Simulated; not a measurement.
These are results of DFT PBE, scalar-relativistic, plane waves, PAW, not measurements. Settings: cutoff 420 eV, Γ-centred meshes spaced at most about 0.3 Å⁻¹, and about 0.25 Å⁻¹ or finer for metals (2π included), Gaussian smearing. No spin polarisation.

All energies are static (0 K, no zero-point motion).

Two relaxed structures of Zn2Cd3O5:

A.

Space group I4/mmm (No. 139). a = 3.284 Å, b = 3.284 Å, c = 22.875 Å, α = 90.00°, β = 90.00°, γ = 90.00°
```csv
atom,site,symmetry,x,y,z
Zn,4e,4mm,0.5000,0.5000,0.0979
Cd,2a,4/mmm,0.0000,0.0000,0.0000
Cd,4e,4mm,0.0000,0.0000,0.1980
O,4e,4mm,0.0000,0.0000,0.0988
O,4e,4mm,0.5000,0.5000,0.1929
O,2b,4/mmm,0.5000,0.5000,0.0000
```

B.

Space group C2 (No. 5). a = 4.815 Å, b = 5.378 Å, c = 10.614 Å, α = 90.00°, β = 103.07°, γ = 90.00°
```tsv
atom	site	symmetry	x	y	z
Zn	4c	1	0.5601	0.0534	0.6952
Cd	2b	2	0.5000	0.5568	0.5000
Cd	4c	1	0.1915	0.0481	0.8958
O	4c	1	0.1594	0.9127	0.6973
O	4c	1	0.7077	0.9694	0.8866
O	2b	2	0.5000	0.9759	0.5000
```

Question: Which would you expect to be lower, and how large is the difference?

Answer: B is lower, by 26 meV/atom. A has Zn and Cd ordered on rock salt sites, space group I4/mmm (No. 139), 12.3 Å³/atom and no gap on its mesh; B has space group C2 (No. 5), 13.4 Å³/atom and no gap. Counting O atoms around Cd and Zn (those within 1.25 times the shortest such distance or 1.15 times the sum of covalent radii, 1.27 where that leaves under three), A has Zn 6, Cd 6 and B has Zn 4, Cd 5. The lower one is the more open, so pressure narrows the difference. In A, Zn is surrounded by 6 O at 2.17–2.32 Å; Cd on a site of symmetry 4/mmm is surrounded by 6 O at 2.26–2.32 Å; O on a site of symmetry 4mm is surrounded by 2 Cd at 2.26–2.27 Å and 4 Zn at 2.32 Å; 3 more sites not described. In B, Zn is surrounded by 4 O at 1.99–2.08 Å; Cd on a site of symmetry 2 has 3 O at 2.20–2.25 Å and 2 O at 2.45 Å; O on a site of symmetry 1 has 2 Zn at 1.99–2.08 Å and 2 Cd at 2.20 Å; 3 more sites not described. Origin: A, invented; B, invented, then shaken at random and relaxed again. Shaken at random and relaxed again, A falls into B, 26 meV/atom lower, so it is a saddle point or a shallow minimum. The lowest form computed isn't among them: it has Zn and Cd ordered on zinc blende sites, space group I-4m2 (No. 119), 14.9 Å³/atom and lies 78 meV/atom below the best shown.

For metals, differences of a few meV/atom aren't resolved. The zero gap of I4/mmm, C2 may come from the functional, which often closes small gaps. Cells without such a test can be saddle points. Some types were kept out of the candidates beforehand, so the set may lack a known form.
